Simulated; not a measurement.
Polymorphs of Be3CdS2

These are results of an electronic-structure code, DFT PBE, scalar-relativistic, plane waves, PAW, not measurements. Settings: cutoff 420 eV, Γ-centred meshes spaced at most about 0.3 Å⁻¹, and about 0.25 Å⁻¹ or finer for metals (2π included), Gaussian smearing. No spin polarisation.

Formation energies are uncorrected and refer to the elements' standard structures at the same level.

Temperature and zero-point effects are left out. The comparison covers the computed candidates alone. Kohn–Sham gaps at this level usually fall short of measured ones. The reference form of S is held partly by dispersion forces, which this level lacks.

Invented guesses were relaxed alike, and ends that match in structure were merged. ΔE counts from the first row. Coordination counts S atoms around Be and Cd (those within 1.25 times the shortest such distance or 1.15 times the sum of covalent radii; a plus sign parts nearer from farther groups; the shortest distance is added where it is long for a bond; a slash parts the counts of unlike sites). The ends were matched against large subsets of the Crystallography Open Database and the Materials Project, so a missing match doesn't prove that a structure is unreported.

```
#                                        reached from  type and space group  atoms  Å³/atom                        coordination  ΔE (meV/atom)  gap on mesh (eV)  in databases
1  a relaxed cell, shaken at random and relaxed again     P2_12_12 (No. 18)     12     16.1            Be 2/3, Cd 10 from 3.4 Å              0              0.21      no match
2           ErCo3Ge2 type (P6mm), changed on relaxing      P6/mmm (No. 191)      6     14.2              Be 4, Cd 12 from 3.6 Å            350              0.00      no match
3                                 Li2CeO3 type (Cmmm)         Cmmm (No. 65)      6     16.0           Be 1/4, Cd 8+4 from 3.5 Å            360              0.00      no match
4                                Tb2FeCo3 type (R-3m)        R-3m (No. 166)      6     15.3               Be 4 from 2.6 Å, Cd 6            392              0.00      no match
5                                  YB2Ir3 type (C2/m)         C2/m (No. 12)      6     15.9           Be 2/4, Cd 2+8 from 3.2 Å            414              0.00      no match
6                               EuB2Rh3 type (P6/mmm)      P6/mmm (No. 191)      6     14.4               Be 4, Cd 6 from 3.3 Å            475              0.00      no match
7                                         random cell      P4/mmm (No. 123)      6     17.8             Be 2/4 from 2.6 Å, Cd 4            878              0.00      no match
8                                         random cell      P4/mmm (No. 123)      6     27.1  Be 4 from 3.4 Å/8 from 4.2 Å, Cd 4           1854              0.00      no match
```

The lowest: Space group P2_12_12 (No. 18), orthorhombic, a = 5.226 Å, b = 10.749 Å, c = 3.443 Å. Be on a site of symmetry 1 has 3 S at 2.08–2.10 Å, 1 Be at 2.28 Å and 1 Cd at 2.55 Å; Be on a site of symmetry 2 has 2 S at 2.13 Å, 2 Be at 2.28 Å and 2 Cd at 2.72 Å; Cd is surrounded by 2 Be at 2.55 Å and 2 Be at 2.72 Å; around S lie 4 Be at 2.08–2.13 Å. Its energy over the elements is −0.312 eV/atom. Whether it is stable depends on the other phases of the system, which aren't compared here. An observed structure of this formula, if there is one, may be missing.

```cif
data_structure
_symmetry_space_group_name_H-M 'P2_12_12'
_symmetry_Int_Tables_number 18
_cell_length_a 5.2255
_cell_length_b 10.7493
_cell_length_c 3.4433
_cell_angle_alpha 90.000
_cell_angle_beta 90.000
_cell_angle_gamma 90.000
_cell_volume 193.41
loop_
_atom_site_label
_atom_site_type_symbol
_atom_site_symmetry_multiplicity
_atom_site_Wyckoff_symbol
_atom_site_fract_x
_atom_site_fract_y
_atom_site_fract_z
_atom_site_occupancy
Be1 Be 4 c 0.17269 0.32400 0.76002 1
Be2 Be 2 b 0.50000 0.00000 0.97877 1
Cd1 Cd 2 a 0.00000 0.00000 0.19720 1
S1 S 4 c 0.44599 0.18158 0.74218 1
```

The second: Space group P6/mmm (No. 191), hexagonal, a = 5.598 Å, c = 3.142 Å. Around Be lie 4 S at 2.25 Å, 2 Cd at 2.80 Å and 4 Be at 2.80 Å; Cd has 6 Be at 2.80 Å and 2 Cd at 3.14 Å; S is surrounded by 6 Be at 2.25 Å. Counting S atoms around Be and Cd, the first has Be 2/3, Cd 10 from 3.4 Å and the second has Be 4, Cd 12 from 3.6 Å. Shaken at random and relaxed again, row 2 falls into row 1, 0.35 eV/atom lower, so it is a saddle point or a shallow minimum. Cells without such a test can be saddle points.

```xyz
6
Lattice="5.5976 0.0000 0.0000 -2.7988 4.8477 0.0000 0.0000 0.0000 3.1419" Properties=species:S:1:pos:R:3 pbc="T T T"
Be    1.3994    2.4238    1.5710
Be    2.7988    0.0000    1.5710
Be   -1.3994    2.4238    1.5710
Cd    0.0000    0.0000    1.5710
S     2.7988    1.6159    0.0000
S     0.0000    3.2318    0.0000
```

Some structure types and database cells were kept out of the candidates from the start, so a known form may be missing.
